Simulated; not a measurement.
# LiSbWO₆: 17O NMR of the central transition

Cell: a structure deposited in the COD whose atoms were relaxed with PBE, the cell held.

Space group Pbcn (No. 60); a = 4.6664, b = 17.4435, c = 4.9941 Å.

```csv
site,Wyckoff,site symmetry,x,y,z
Li,4c,.2.,0.0000,0.0504,0.2500
Sb,4c,.2.,0.0000,0.7178,0.2500
W,4c,.2.,0.0000,0.3999,0.2500
O13,8d,1,0.2101,0.3660,0.5588
O21,8d,1,0.2454,0.0400,0.6030
O29,8d,1,0.2557,0.2051,0.5787
```

One atom of each set is listed.

Level of theory: DFT, r2SCAN, plane waves and PAW, scalar-relativistic, 500 eV cutoff, Γ-centred 5×2×5 k-points, Fermi–Dirac smearing 0.02 eV.

17O has I = 5/2 and Q = -25.58 mb (Pyykkö 2018); at 21.1 T its Larmor frequency is ν₀ = 121.8 MHz. Only the quadrupole interaction is simulated: positions count from each site's isotropic chemical shift, and J coupling is left out, as are shift anisotropy and dipolar coupling, which fast spinning averages.

(1) Give C_Q, η, the quadrupolar product P_Q = |C_Q|(1 + η²/3)^½, the second-order isotropic shift and the breadth of the pattern (fast magic-angle spinning) for each O site.

Results:

(1) 

```
site                                    first shell  C_Q (MHz)     η  P_Q (MHz)  δ_QIS (ppm)  breadth (kHz)
 O13  1 W at 1.92 Å, 1 Sb at 2.00 Å, 1 Li at 2.21 Å       4.64  0.99       5.35        -11.6           3.09
 O21             1 W at 1.75 Å, 2 Li at 2.08–2.11 Å     -0.920  0.47      0.953       -0.367          0.104
 O29             2 Sb at 1.99–2.01 Å, 1 W at 2.32 Å       6.95  0.90       7.82        -24.7           6.73
```

δ_QIS = −(ν_Q²/30ν₀²)[I(I+1) − 3/4](1 + η²/3) × 10⁶ ppm with ν_Q = 3|C_Q|/[2I(2I−1)]; it falls as 1/B₀² in ppm, and the breadth as 1/B₀ in kHz.

The largest force is 0.6 eV/Å, so the atoms aren't at the calculated equilibrium and relaxing them would move these values. Without spin–orbit coupling the gradients at and beside W can be off by some per cent, at some sites by more.

Hardware: 1 thread of Arm Neoverse V2 (aarch64; 8 cores open to the job, memory cap 3.0 GiB, no GPU), a shared host with a load of 0.6 a core. Wall time 4.2 min, CPU time 4.2 min, peak memory 2.1 GiB.
